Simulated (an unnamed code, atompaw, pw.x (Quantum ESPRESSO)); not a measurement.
## What a changed setting does to a pw.x run (sc H)

Potential: PAW, atompaw 4.2.0.5, PBE; core none, reference 1s1; waves: 1s (bound): rc 1.50 bohr; 1s channel at 0.45 Ry: rc 1.50 bohr; 2p channel at 0.25 Ry: rc 1.30 bohr; local part: troulliermartins scheme with l = 2 at 0.5 Ry, radius 1.15 bohr; core correction: none; augmentation: gaussian compensation charge, radius 1.45 bohr; PAW radius 1.50 bohr; waves and projectors: custom rrkj gramschmidtortho.

The reference run (k-mesh 18³, cutoffs 40/400 Ry, Fermi–Dirac 0.01 Ry, mixing_beta 0.4, conv_thr 1e-9, no spin) gives 0.84 GPa at 3.057 Å³/atom, where all-electron LAPW gives 1.13 GPa. This run, with its own iteration cap, changes electron_maxstep to 4, a wrong or extreme entry chosen on purpose.

```
&control
  calculation='scf', prefix='x', pseudo_dir='./', outdir='./tmp', tstress=.true., disk_io='none'
/
&system
  ibrav=0, nat=1, ntyp=1, ecutwfc=40, ecutrho=400, nbnd=7,
  occupations='smearing', smearing='fd', degauss=0.01
/
&electrons
  conv_thr=1e-09, mixing_beta=0.4, electron_maxstep=4
/
ATOMIC_SPECIES
H 1.0 H.UPF
CELL_PARAMETERS angstrom
  1.45132657 0.00000000 0.00000000
  0.00000000 1.45132657 0.00000000
  0.00000000 0.00000000 1.45132657
ATOMIC_POSITIONS crystal
H 0.0000 0.0000 0.0000
K_POINTS automatic
18 18 18 0 0 0
```

```bash
pw.x < H.scf.in > H.scf.out
```

Problem. How does the run end?

Solution. It does not reach self-consistency within its iteration cap.

```
Message from routine setup:
     using ibrav=0 with symmetry is DISCOURAGED, use correct ibrav instead
     lattice parameter (alat)  =       2.7426  a.u.
     unit-cell volume          =      20.6297 (a.u.)^3
     number of electrons       =         1.00
     number of Kohn-Sham states=            7
     kinetic-energy cutoff     =      40.0000  Ry
     charge density cutoff     =     400.0000  Ry
     scf convergence threshold =      1.0E-09
     Exchange-correlation= SLA PW PBX PBC
     number of k points=   220  Fermi-Dirac smearing, width (Ry)=  0.0100
     iteration #  1     ecut=    40.00 Ry     beta= 0.40
     total energy              =      -1.08696163 Ry
     estimated scf accuracy    <       0.00023489 Ry
     iteration #  2     ecut=    40.00 Ry     beta= 0.40
     total energy              =      -1.08686782 Ry
     estimated scf accuracy    <       0.00008442 Ry
     iteration #  3     ecut=    40.00 Ry     beta= 0.40
     total energy              =      -1.08687137 Ry
     estimated scf accuracy    <       0.00000005 Ry
     iteration #  4     ecut=    40.00 Ry     beta= 0.40
     total energy              =      -1.08687177 Ry
     estimated scf accuracy    <       0.00000012 Ry
     convergence NOT achieved after   4 iterations: stopping
     Message from routine punch:
     Nothing written, as per user request (disk_io='none')
```

The run took about 2 s on one core of a shared host (Intel(R) Xeon(R) Platinum 8559C, 192 threads, 1488 GiB, load 96).

Quantum ESPRESSO was version 7.5.
